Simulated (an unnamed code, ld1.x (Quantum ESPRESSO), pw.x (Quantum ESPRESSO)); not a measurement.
# From atom to crystal: RRKJ potential for ruthenium

ld1.x (Quantum ESPRESSO) 7.5 input, shortened:

```
&input
   title='Ru', zed=44., rel=1, dft='PBE', iswitch=3,
   config='[Kr] 4d7 5s1 5p0'
 /
 &inputp
   pseudotype=2, tm=.false., rho0=0.01, lloc=0,
   nlcc=.false.
 /
3
5P  2  1   0.00   0.00  2.60  2.60  0.0
4D  3  2   7.00   0.00  1.75  1.75  0.0
5S  1  0   1.00   0.00  2.50  2.50  0.0
 &test
   configts(1)='4d7 5s1 5p0'
 /
```

Atomic tests: cutoffs needed: 45 Ry and 50 Ry (the cutoffs (Ry, on a coarse ladder) from which the occupation-weighted sum of valence levels, in a spherical-Bessel basis at the reference potential, stays within 10 and 1 mRy of its value at 400 Ry); ghost test: no extra level below or beside the all-electron valence levels (p, d, s, f tested) (spherical-Bessel basis up to 400 Ry, 20 bohr box); largest excitation error: -977 meV (all-electron minus pseudo) for 4d4 5s0 5p0, out of 7 test configurations.

Crystal test: bcc Ru in pw.x 7.5, no spin, 15³ k-points, Fermi–Dirac smearing 0.01 Ry, cutoffs 60/240 Ry. The reference is all-electron LAPW (unnamed code) with the same functional, mesh and smearing; V0 and B0 come from Birch–Murnaghan fits to the pressures at five volumes. Errors are pseudo minus all-electron; Δ is the rms difference of the E(V) curves that follow from these fits, minima aligned, over ±6 % about the mean V0. Mesh and smearing are coarse, so the numbers serve the comparison and aren't converged zero-temperature values; the lattice is a test structure that the element need not adopt.

```json
{"V (Å³/atom)": "13.482", "P all-electron (GPa)": "18.03", "P pseudo (GPa)": "41.32"}
{"V (Å³/atom)": "13.837", "P all-electron (GPa)": "9.23", "P pseudo (GPa)": "30.17"}
{"V (Å³/atom)": "14.192", "P all-electron (GPa)": "1.63", "P pseudo (GPa)": "20.49"}
{"V (Å³/atom)": "14.547", "P all-electron (GPa)": "-4.93", "P pseudo (GPa)": "12.07"}
{"V (Å³/atom)": "14.902", "P all-electron (GPa)": "-10.59", "P pseudo (GPa)": "4.77"}
```

All-electron: a0 = 3.056 Å (V0 = 14.28 Å³/atom), B0 = 274.2 GPa.

Pseudopotential: mean pressure error (GPa): +19.09. The pressure does not cross zero within the volumes sampled, so no fit is given. The largest radius (2.60 bohr) exceeds half the bond length (2.50 bohr), so the spheres overlap, which is one possible source of error among others. This is a poor potential for the solid.

**Question.** At the middle volume, how do free energy and pressure move when the wave cutoff is lowered (ecutrho kept at four times it)?

**Answer.**

| cutoff (Ry) | shift of F (meV/atom) | shift of P (GPa) |
| --- | --- | --- |
| 27 | +6768.2 | -278.44 |
| 36 | +794.0 | -56.22 |
| 48 | +14.3 | -2.26 |

The run at the middle volume (120 k-points, 7 iterations) took about 6.1 s on one core of a shared host (Neoverse-V2, 96 threads, 742 GiB, load 46).
